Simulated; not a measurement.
Runs of the program on TaP. The structure is cubic, space group F-43m (No. 216). The conventional cell has a = 5.573 Å, b = 5.573 Å, c = 5.573 Å, α = 90.00°, β = 90.00°, γ = 90.00°. Around Ta (site symmetry -43m) lie 4 P at 2.41 Å. P (site symmetry -43m) has 4 Ta at 2.41 Å as nearest neighbours. The cell was built by a generator and needn't be a form met in nature.

```csv
screening (1/Å),gap on the mesh (eV),pressure (GPa)
0.4,none,(b)
0.3,none,-1.8
0.15,none,-2.7
0.2,none,(a)
0.1,none,-3.0
0.6,none,-0.7
```

Alike in all rows: task single point; level HSE06 form with a typed share of exact exchange; potentials or basis built-in PAW; no spin polarisation; cell as given; k mesh 4 × 4 × 4; cutoff (eV) 420; smearing fermi-dirac 0.05 eV; the mesh is coarse, so values aren't converged.

Question: Estimate the missing entries.

Answer: (a) -2.4; (b) -1.3.

Caveats: all runs use coarse meshes; the PAW data sets come from PBE, with cores solved anew for the run's functional, which leaves a small shift of forces and pressure; the thresholds are loose for stress.

A k mesh can miss the band edges, and the runs leave out spin-orbit coupling on Ta.

A gap of «none» marks a metal or a gap under the smearing width.

Timing: 6 timed runs behind this (inputs of 2 atoms) took 7.9 to 19 s of wall time each (median 8 s), on 2 threads of Arm Neoverse V1. Launch command: `dft run input.yaml --threads 2 --pin off --max-ram 5632MiB --backend cpu --events-out ev --progress --plain --runs-dir out`. The hosts were shared with other jobs. The program was a development build.
